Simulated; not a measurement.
The elements of this relaxed trial crystal are hidden behind letters.

```
lattice vectors (Å)
   6.2164    0.0000    0.0000
   0.0000    6.2164    0.0000
   0.0000    0.0000    6.2164
fractional positions
X 0.5000 0.5000 0.5000
Z 0.5000 0.0000 0.0000
Z 0.0000 0.5000 0.0000
Z 0.0000 0.0000 0.5000
Q 0.7501 0.7501 0.2499
Q 0.7501 0.2499 0.7501
Q 0.2499 0.7501 0.7501
Q 0.2499 0.2499 0.2499
```

Computed with DFT PBE, scalar-relativistic, plane waves, PAW. Settings of the last relaxation (8-atom cell): 420 eV, 6×6×6 k points, Gaussian smearing of 0.10 eV, no spin polarisation.

```
Space group                              : P-43m (No. 215)
Conventional cell                        : a = 6.216 Å
Volume per atom                          : 30.03 Å³
Density                                  : 5.00 g/cm³
Formation energy                         : −0.17 eV/atom
Gap on the 6×6×6 mesh of the 8-atom cell : 0.06 eV by band count, less than the smearing, so the run treats it as a metal
```

Energies are uncorrected and count from the elements' standard states at the same level.

Q: X is a p-block element of period 3, Z is a p-block element of period 4 and Q is a p-block element of period 5. Which elements are they?

A: X = Al, Z = Ga, Q = Sb, so the formula is AlGa3Sb4. Density times volume gives a mean mass of 5.00 × 30.03/1.6605 = 90.4 u per atom, and this set has 90.4 u. Al is surrounded by 4 Sb at 2.69 Å; Ga is surrounded by 4 Sb at 2.69 Å; Sb has 3 Ga at 2.69 Å and 1 Al at 2.69 Å. Other sets within the hints have nearly the same mass, so mass alone doesn't settle it; this one was computed.

Spin–orbit coupling, which can matter for Sb, is left out. A later test with randomly moved atoms came back to the same energy, though modes that don't fit the test's cell weren't probed.

Wall time of the runs with 8 atoms in the input, where recorded: PBE single point, 2.9 s; PBE cell relaxation, 15 s. They ran on 4 threads of Intel Xeon Platinum 8259CL (Skylake/Cascade Lake). Launch command: `dft run input.yaml --threads 4 --pin off --max-ram 8192MiB --backend cpu --events-out ev --progress --plain --runs-dir out`. This isn't a like-for-like benchmark. The hosts were shared with other jobs. The program was a development build.
